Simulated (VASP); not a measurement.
A run of VASP 6.6.1 is set up as follows.

INCAR

```
SYSTEM = MoAs2
  PREC = Accurate
  ENCUT = 520
  EDIFF = 1E-8
  ISMEAR = -1
  SIGMA = 0.05
  LREAL = .FALSE.
  LASPH = .TRUE.
  NELM = 100
  ALGO = Fast
  ISIF = 2
  LWAVE = .FALSE.
  LCHARG = .FALSE.
  GGA = PE
  LEFG = .TRUE.
  NBANDS = 19
```

Contents of KPOINTS:

```
Automatic mesh
0
G
  11 11 11
  0 0 0
```

POSCAR

```
MoAs2
1.0
    0.0000000000      3.0674062620      3.0674062620
    3.0674062620      0.0000000000      3.0674062620
    3.0674062620      3.0674062620      0.0000000000
Mo As
1 2
Direct
    0.0000000000      0.0000000000      0.0000000000
    0.2500000000      0.2500000000      0.2500000000
    0.7500000000      0.7500000000      0.7500000000
```

Potentials or basis: VASP PAW PBE potentials, release 64 (Mo_sv, As).

Launch:

```console
$ cat potpaw_PBE.64/Mo_sv/POTCAR potpaw_PBE.64/As/POTCAR > POTCAR
$ mpirun -np 1 vasp_std > vasp.out
```

Predict the pressure.

0.2 GPa.

What does it give for the band gap on the k mesh?

None (metal or under the smearing width).

Electric field gradients, principal values (V/Å²):
```csv
atom,Vxx,Vyy,Vzz
1 Mo,-0.001,0.001,0.001
2 As,0.000,0.000,0.001
3 As,0.000,0.000,0.001
```

The VASP run behind this (3 atoms in its input) took 28 s (wall time) on one MPI rank of Intel Xeon 6975P-C (Granite Rapids). The host was shared with other jobs.
